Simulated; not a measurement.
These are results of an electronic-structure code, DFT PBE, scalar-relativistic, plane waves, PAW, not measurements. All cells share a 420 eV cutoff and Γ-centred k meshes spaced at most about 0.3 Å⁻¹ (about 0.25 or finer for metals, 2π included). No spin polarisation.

Temperature and zero-point effects are left out.

Question: Which of these relaxed structures of LuHf4O is the lowest in energy?
A.

Space group F-43m (No. 216). a = 8.264 Å, b = 8.264 Å, c = 8.264 Å, α = 90.00°, β = 90.00°, γ = 90.00°
```tsv
atom	site	symmetry	x	y	z
Lu	4d	-43m	0.2500	0.2500	0.7500
Hf	16e	.3m	0.1219	0.1219	0.1219
O	4b	-43m	0.5000	0.0000	0.0000
```

B.

Space group P4/mmm (No. 123). a = 3.012 Å, b = 3.012 Å, c = 13.453 Å, α = 90.00°, β = 90.00°, γ = 90.00°
| atom | site | symmetry | x | y | z |
| --- | --- | --- | --- | --- | --- |
| Lu | 1b | 4/mmm | 0.0000 | 0.0000 | 0.5000 |
| Hf | 2h | 4mm | 0.5000 | 0.5000 | 0.3182 |
| Hf | 2h | 4mm | 0.5000 | 0.5000 | 0.8944 |
| O | 1a | 4/mmm | 0.0000 | 0.0000 | 0.0000 |

C.

Space group P4/mmm (No. 123). a = 4.069 Å, b = 4.069 Å, c = 8.165 Å, α = 90.00°, β = 90.00°, γ = 90.00°
```tsv
atom	site	symmetry	x	y	z
Lu	1d	4/mmm	0.5000	0.5000	0.5000
Hf	4i	2mm.	0.5000	0.0000	0.8240
O	1a	4/mmm	0.0000	0.0000	0.0000
```

Answer: B. The next of these, C, lies 211 meV/atom higher. All come from invented guesses. The lowest form computed isn't among them: it has space group P-6m2 (No. 187), 22.7 Å³/atom and lies 38 meV/atom below the best shown.

Spin–orbit coupling, which can matter for Hf, is left out. A magnetic state wasn't ruled out in cells without spin, among them P4/mmm at 20.3 Å³/atom, P4/mmm at 22.5 Å³/atom, F-43m. Cells relaxed within their symmetry can be saddle points. Some structure types and database cells were kept out of the candidates from the start, so a known form may be missing.
